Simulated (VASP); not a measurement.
Crystal: TiSnS4.

```
CELL_PARAMETERS angstrom
3.98883 0.00000 0.00000
-1.99441 3.45443 0.00000
0.00000 0.00000 8.49721
ATOMIC_POSITIONS crystal
Ti 0.00000 0.00000 0.00000
Sn 0.00000 0.00000 0.50000
S 0.33333 0.66667 0.74314
S 0.33333 0.66667 0.25686
S 0.66667 0.33333 0.74314
S 0.66667 0.33333 0.25686
```

The cell was built by a generator and needn't be a form met in nature.

```yaml
Program: VASP 6.6.1
Task: relaxation of cell and atoms
Functional: PBE
Potentials_or_basis: VASP PAW PBE potentials, release 64 (Ti_sv, Sn_d, S)
Cutoff: 520 eV
k_mesh: 4 × 4 × 2
Occupations: gaussian, width 0.15 eV
Spin: no spin polarisation
```

At the start: pressure 3.9 GPa; volume 19.51 Å³/atom.

How do energy, volume and symmetry change on relaxing?

Over 21 steps the energy falls by 589.0 meV/atom and the volume is 18.19 Å³/atom (-6.8 %); space group P6/mmm (No. 191, to 0.05 Å).

The path:
```
step  energy change (eV)  largest force (eV/Å)  pressure (GPa)  volume (Å³)
   1              0.0000                1.0420            3.87       117.08
   2             -1.9094                0.9941           -4.02       124.14
   3             -2.3703                0.9270           -6.81       127.39
   4             -3.1105                0.8556           -1.36       112.04
   5             -3.1294                0.5925            5.79       102.07
   6             -3.1680                0.6001            3.26       104.90
   7             -3.1751                0.7442            0.72       108.44
   8             -3.1806                0.6592            1.89       106.61
   9             -3.2885                0.3654            1.08       107.70
  10             -3.3662                0.0839           -0.07       109.13
  11             -3.4478                0.3444           -1.66       112.01
  12             -1.8186                6.3595           10.24       117.73
  13             -3.4673                0.3298           -1.75       112.34
  14             -3.3237                0.6459            0.47       115.04
  15             -3.4885                0.1909           -1.33       113.41
  16             -3.4959                0.0358           -1.56       113.02
  17             -3.3155                0.9368            4.81       107.37
  18             -3.5054                0.1559           -0.83       112.14
  19             -3.5205                0.0641            0.49       109.54
  20             -3.5209                0.0606            0.43       109.41
  21             -3.5339                0.0781            0.39       109.15
```

Final structure:
```
Ti Sn S
1.0
     4.56594    0.00000    0.00000
    -2.28297    3.95422    0.00000
     0.00000    0.00000    6.04575
Ti Sn S
1 1 4
Direct
  0.00000 0.00000 0.00000
  0.00000 0.00000 0.50000
  0.33333 0.66667 0.80866
  0.33333 0.66667 0.19134
  0.66667 0.33333 0.80866
  0.66667 0.33333 0.19134
```

Caveat: the k mesh is coarse (spacing up to 0.45 Å⁻¹), so the values aren't converged.

The PBE cell relaxation behind this (6 atoms in its input) took 3.6 min on one MPI rank of Intel Xeon 6975P-C (Granite Rapids). Launch command: `mpirun -np 1 vasp_std > vasp.out`. The host was shared, so the time is rough.
